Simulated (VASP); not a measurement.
# BeTe: RPA pressure from two volumes

BeTe, F-43m (no. 216), 2 atoms in the cell. PBE, RPA total energies; PAW potentials Te_GW, Be_GW (PBE set).

k mesh of the exchange step: 10 × 10 × 10; Volumes (share of the given one): 0.97, 1.03; Procedure: DFT and exact exchange, then all-in-one ACFDT.

## Input

INCAR.step1:
```
ISMEAR = 0
SIGMA = 0.05
EDIFF = 1E-8
PREC = Accurate
LASPH = T
LREAL = F
LCHARG = F
ENCUT = 400
GGA = PE
LWAVE = T
ALGO = Normal
KPAR = 4
```

INCAR.step2:
```
ISMEAR = 0
SIGMA = 0.05
EDIFF = 1E-8
PREC = Accurate
LASPH = T
LREAL = F
LCHARG = F
ENCUT = 400
GGA = PE
ALGO = Eigenval
NELM = 1
LWAVE = F
PRECFOCK = Fast
LHFCALC = T
AEXX = 1.0
ALDAC = 0.0
AGGAC = 0.0
HFRCUT = -1
KPAR = 4
```

INCAR.step3:
```
ISMEAR = 0
SIGMA = 0.05
EDIFF = 1E-8
PREC = Accurate
LASPH = T
LREAL = F
LCHARG = F
ENCUT = 400
GGA = PE
ALGO = ACFDT
NOMEGA = 16
LWAVE = F
PRECFOCK = Fast
ESF_SPLINES = T
```

KPOINTS.step1:
```
Automatic mesh
0
Gamma
  10 10 10
  0 0 0
```

KPOINTS.step3:
```
Automatic mesh
0
Gamma
  3 3 3
  0 0 0
```

POSCAR.step1:
```
BeTe
1.0
    0.0000000000      2.7420182889      2.7420182889
    2.7420182889      0.0000000000      2.7420182889
    2.7420182889      2.7420182889      0.0000000000
Te Be
1 1
Direct
    0.7500000000      0.7500000000      0.7500000000
    0.0000000000      0.0000000000      0.0000000000
```

POSCAR.step4:
```
BeTe
1.0
    0.0000000000      2.7974275263      2.7974275263
    2.7974275263      0.0000000000      2.7974275263
    2.7974275263      2.7974275263      0.0000000000
Te Be
1 1
Direct
    0.7500000000      0.7500000000      0.7500000000
    0.0000000000      0.0000000000      0.0000000000
```

Commands (each step's output is kept before the next begins):
```
cat potpaw_PBE.64/Te_GW/POTCAR potpaw_PBE.64/Be_GW/POTCAR > POTCAR
cp INCAR.step1 INCAR
cp KPOINTS.step1 KPOINTS
cp POSCAR.step1 POSCAR
mpirun -np 4 vasp_std > vasp.out
cp INCAR.step2 INCAR
mpirun -np 4 vasp_std > vasp.out
rm WAVECAR CHG
cp INCAR.step3 INCAR
cp KPOINTS.step3 KPOINTS
mpirun -np 4 vasp_std > vasp.out
rm WAVECAR CHG
cp INCAR.step1 INCAR
cp KPOINTS.step1 KPOINTS
cp POSCAR.step4 POSCAR
mpirun -np 4 vasp_std > vasp.out
cp INCAR.step2 INCAR
mpirun -np 4 vasp_std > vasp.out
rm WAVECAR CHG
cp INCAR.step3 INCAR
cp KPOINTS.step3 KPOINTS
mpirun -np 4 vasp_std > vasp.out
```

## Result

- RPA pressure (GPa): 3.5
- Volumes (Å³/atom): 20.616, 21.892
- Energy, smaller less larger volume (meV/atom): 28.2
- Pressure with exact exchange and no correlation (GPa): 8.3
- Pressure from correlation alone (GPa): -4.7
- Pressure in PBE (GPa): 4.5

The pressure is the energy difference between the two volumes (0.97 and 1.03 of the given one) over their difference.

VASP 6.6.1 took 414 s on 4 cores (Intel Xeon Platinum 8259CL @ 2.50GHz (Skylake/Cascade Lake)), a shared host.
